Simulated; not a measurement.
**TiSi: all-electron results**

```
CELL_PARAMETERS angstrom
0.00000 2.89542 2.89542
2.89542 0.00000 2.89542
2.89542 2.89542 0.00000
ATOMIC_POSITIONS crystal
Ti 0.00000 0.00000 0.00000
Si 0.25000 0.25000 0.25000
```

Atom numbers follow the list: Ti1, Si2.

The structure comes from a relaxation in the same program, started in the zincblende type, and has space group F-43m. Whether it is a known phase or the ground state wasn't checked.

All numbers are computed: DFT, PBE, all-electron LAPW, scalar-relativistic; DFT, PBE, PAW with the program's default frozen-core files, scalar-relativistic.

For LAPW: a Γ-centred 12×12×12 k mesh, Fermi–Dirac smearing of 0.05 eV, basis error target 1 meV/atom, no spin polarisation. PAW takes a cutoff of 420 eV at this cell. The runs share mesh, smearing and spin set-up. Values come from LAPW unless marked.

* Volume per atom: 24.27 Å³
* Pressure at this cell: 0.01 GPa

Question: Predict this quantity. Band gap.

Answer: 0.16 eV, direct at X (-0.5, -0.5, 0) (so small a gap may close at points that the mesh and path miss).

Question: Löwdin charges (with 0.05 e of the cell spilling out of the atomic basis, so their sizes and signs hang on that basis): what does the calculation give?

Answer: Ti1 0.82, Si2 -0.76 e.

Question: Give the computed value. Bader charges (from the PAW run).

Answer: Ti1 +1.24, Si2 -1.24 e.

Time and hardware: of two timed runs behind this (inputs of 2 atoms), the shorter took 31 s of wall time and the longer 34 s, on one thread of Arm Neoverse V1. Launch command: `dft run input.yaml --threads 1 --pin off --max-ram 2048MiB --backend cpu --events-out ev --progress --plain --runs-dir out`. The hosts were shared, and the program was a development build.
